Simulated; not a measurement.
## YTl: from λ and ω_log to T_c — the program, plane waves and PAW

Space group Pm-3m (No. 221), 2 atoms in the cell of the first input below: a = 3.806 Å, b = 3.806 Å, c = 3.806 Å, α = 90.00°, β = 90.00°, γ = 90.00°.

The cell was built from a prototype of a structure type listed for this compound, relaxed without spin–orbit coupling to zero pressure (pressure 0.0 GPa with this functional, without spin–orbit coupling). Functional: PBE.

Input:

```yaml
crystal:
  lattice:
    - [3.8060242387, 0.0, 0.0]
    - [0.0, 3.8060242387, 0.0]
    - [0.0, 0.0, 3.8060242387]
  atoms:
    - { symbol: "Y", position: [0.0, 0.0, 0.0] }
    - { symbol: Tl, position: [0.5, 0.5, 0.5] }
basis:
  ecutwfc: 420
  ecutrho_ratio: 4
kpoints:
  mp_grid: { grid: [10, 10, 10] }
hamiltonian:
  xc: pbe
scf:
  occupations: { method: methfessel_paxton, width: 0.2 }
output: {}
phonons:
  supercell: [2, 2, 2]
  qpath:
    path:
      - [[0.0, 0.0, 0.0], [0.0, 0.5, 0.0], [0.5, 0.5, 0.0], [0.0, 0.0, 0.0], [0.5, 0.5, 0.5], [0.0, 0.5, 0.0]]
      - [[0.5, 0.5, 0.5], [0.5, 0.5, 0.0]]
    npoints: 6
  electrical_resistivity: { mesh: [20, 20, 20], temperatures: [50, 100, 200, 300, 500] }
  superconductivity: { mesh: [20, 20, 20], eliashberg_equations: false }
```

```bash
dft run input.yaml --threads 8 --pin off --max-ram 15360MiB --backend cpu --events-out ev --progress --plain --runs-dir out
```

Time: 35 s on 8 threads of Arm Neoverse V2 (shared host), peak memory 2.7 GiB.

On the finest mesh λ = 0.2973, ω_log = 8.373 meV, N(E_F) = 0.818 states per eV, spin and cell. λ by mesh: 20×20×20 0.297, 10×10×10 0.272, 5×5×5 0.248. ω_log by mesh: 8.37, 8.28, 9.52 meV.

**Question.** What T_c does McMillan's formula in the Allen–Dynes form give for μ* = 0.10?

**Answer.** T_c = (ω_log/1.2) exp[−1.04(1+λ)/(λ − μ*(1+0.62λ))] = (97.16 K/1.2) × exp(−1.3492/0.1789) = 0.04 K. λ still moved by 8 % between the two finest meshes, so T_c isn't settled to the digits shown. By mesh, finest first, the same formula gives 0.04, 0.02, 0.01 K.

```tsv
μ*	McMillan (K)	Allen–Dynes with strong-coupling factors (K)
0.08	0.10	0.10
0.10	0.04	0.04
0.12	0.01	0.01
0.13	0.01	0.01
0.14	0.00	0.00
0.16	0.00	0.00
0.20	0.00	0.00
```

Caveats: a T_c this low hangs on μ* by orders of magnitude and means in effect no superconductivity; no spin-orbit coupling, which matters for these elements; small supercell, couplings not converged in it; λ is not converged in the mesh, and T_c depends on it steeply.

YTl comes out as a weak-coupling metal in which the repulsion μ* cancels a large part of the phonon-mediated attraction. What remains sits in the denominator of an exponent, so T_c falls from 0.10 K at μ* = 0.08 to 0.00 K at the upper end of the range. The mesh series shows the same dominance of the exponent: from the coarsest to the finest mesh ω_log drops, yet T_c rises because λ grows. The strong-coupling factors change nothing at the printed precision, as expected when λ is small.

The low phonon scale probably owes much to the heavy Tl atoms. Mass alone lowers the prefactor of T_c without strengthening λ, since in the harmonic picture λ depends on force constants, the density of states at the Fermi level and the electron–phonon matrix elements. Soft vibrations are therefore no sign of strong pairing here. The agreement between the two formulas is no independent check on T_c, because both take the same λ and ω_log.
